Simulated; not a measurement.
Level of theory: DFT PBE, scalar-relativistic, plane waves, PAW. All cells share a 420 eV cutoff and Γ-centred k meshes spaced at most about 0.3 Å⁻¹ (about 0.25 or finer for metals, 2π included). No spin polarisation.

All energies are static (0 K, no zero-point motion).

Question: Which of these relaxed structures of Lu5F is the lowest in energy?
1.

```cif
data_structure
_symmetry_space_group_name_H-M 'P-62m'
_symmetry_Int_Tables_number 189
_cell_length_a 5.8453
_cell_length_b 5.8453
_cell_length_c 5.3766
_cell_angle_alpha 90.000
_cell_angle_beta 90.000
_cell_angle_gamma 120.000
_cell_volume 159.09
loop_
_atom_site_label
_atom_site_type_symbol
_atom_site_symmetry_multiplicity
_atom_site_Wyckoff_symbol
_atom_site_fract_x
_atom_site_fract_y
_atom_site_fract_z
_atom_site_occupancy
Lu1 Lu 3 g 0.32377 0.00000 0.50000 1
Lu2 Lu 2 c 0.33333 0.66667 0.00000 1
F1 F 1 a 0.00000 0.00000 0.00000 1
```

2.

```cif
data_structure
_symmetry_space_group_name_H-M 'I4/mmm'
_symmetry_Int_Tables_number 139
_cell_length_a 6.9224
_cell_length_b 6.9224
_cell_length_c 7.4456
_cell_angle_alpha 90.000
_cell_angle_beta 90.000
_cell_angle_gamma 90.000
_cell_volume 356.79
loop_
_atom_site_label
_atom_site_type_symbol
_atom_site_symmetry_multiplicity
_atom_site_Wyckoff_symbol
_atom_site_fract_x
_atom_site_fract_y
_atom_site_fract_z
_atom_site_occupancy
Lu1 Lu 8 f 0.25000 0.25000 0.25000 1
Lu2 Lu 2 b 0.00000 0.00000 0.50000 1
F1 F 2 a 0.00000 0.00000 0.00000 1
```

3.

```cif
data_structure
_symmetry_space_group_name_H-M 'P6/mmm'
_symmetry_Int_Tables_number 191
_cell_length_a 5.6786
_cell_length_b 5.6786
_cell_length_c 6.0050
_cell_angle_alpha 90.000
_cell_angle_beta 90.000
_cell_angle_gamma 120.000
_cell_volume 167.70
loop_
_atom_site_label
_atom_site_type_symbol
_atom_site_symmetry_multiplicity
_atom_site_Wyckoff_symbol
_atom_site_fract_x
_atom_site_fract_y
_atom_site_fract_z
_atom_site_occupancy
Lu1 Lu 4 h 0.33333 0.66667 0.75965 1
Lu2 Lu 1 a 0.00000 0.00000 0.00000 1
F1 F 1 b 0.00000 0.00000 0.50000 1
```

Answer: 1. The next of these, cell 3, lies 209 meV/atom higher. Forms: cell 1 P-62m; cell 3 P6/mmm; cell 2 I4/mmm. Counting Lu atoms around F (those within 1.25 times the shortest such distance or 1.15 times the sum of covalent radii, 1.27 where that leaves under three; a plus sign parts nearer from farther groups; the shortest distance is added where it exceeds 1.18 times the sum of covalent radii): cell 1 has F 12 from 3.3 Å; cell 3 has F 2+12 from 3.0 Å; cell 2 has F 8+2 from 3.1 Å. All come from invented guesses.

The k mesh leaves some 4 meV/atom of noise in the energy of each metallic cell. Cells relaxed within their symmetry can be saddle points. Some structure types and database cells were kept out of the candidates from the start, so a known form may be missing.
